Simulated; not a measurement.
Consider a crystal of Ge3P5 in space group I4/mmm (No. 139), with Ge on 4e and 2b; P on 4d, 2a and 4c.

Theory: DFT PBE, scalar-relativistic, plane waves, PAW. Cutoff 420 eV, Γ-centred mesh, Gaussian smearing, no spin polarisation.

Energies over the elements count from the elements' standard structures at the same level, with no fitted energy shifts. The references include black phosphorus.

Question: Which cell and coordinates does it relax to?

Answer:

Space group I4/mmm (No. 139). a = 5.125 Å, b = 5.125 Å, c = 10.254 Å, α = 90.00°, β = 90.00°, γ = 90.00°
| atom | site | symmetry | x | y | z |
| --- | --- | --- | --- | --- | --- |
| Ge | 4e | 4mm | 0.0000 | 0.0000 | 0.2444 |
| Ge | 2b | 4/mmm | 0.5000 | 0.5000 | 0.0000 |
| P | 4d | -4m2 | 0.0000 | 0.5000 | 0.2500 |
| P | 2a | 4/mmm | 0.0000 | 0.0000 | 0.0000 |
| P | 4c | mmm. | 0.0000 | 0.5000 | 0.0000 |

Ge on a site of symmetry 4mm has 5 P at 2.51–2.56 Å and 1 Ge at 2.62 Å; Ge on a site of symmetry 4/mmm has 4 P at 2.56 Å and 2 Ge at 2.62 Å; around P on a site of symmetry -4m2 lie 4 Ge at 2.56 Å and 2 P at 2.56 Å; P on a site of symmetry 4/mmm has 2 Ge at 2.51 Å and 4 P at 2.56 Å; 1 more site not described. Another local minimum with the same sites may exist.

Question: Where does its energy lie, and is it a metal?

Answer: The energy over the elements is +0.15 eV/atom and the gap on the 8×8×8 mesh of the 8-atom cell is 0 eV (a metal). A positive value: parting into the elements would lower its energy.

The last run used Gaussian smearing of 0.10 eV. An odd number of electrons in the primitive cell allows no gap without spin; a larger cell or a magnetic state could open one. The cell is a metal run without spin; a magnetic state may lie lower. The reference form of P is held partly by dispersion forces, which this level lacks. Symmetry constrained the relaxation, so the result can be a saddle point. Another cell of the same search, in R3m, lies 102 meV/atom lower, so this cell isn't the stable form at this level.

Timing: 3 of the runs behind this (PBE cell relaxation; inputs of 8 atoms) needed 55 to 95 s of wall time each, on one thread of Intel Xeon Platinum 8488C (Sapphire Rapids). Launch command: `dft run input.yaml --threads 1 --pin off --max-ram 2560MiB --backend cpu --events-out ev --progress --plain --runs-dir out`. The hosts were shared, and the program was a development build.
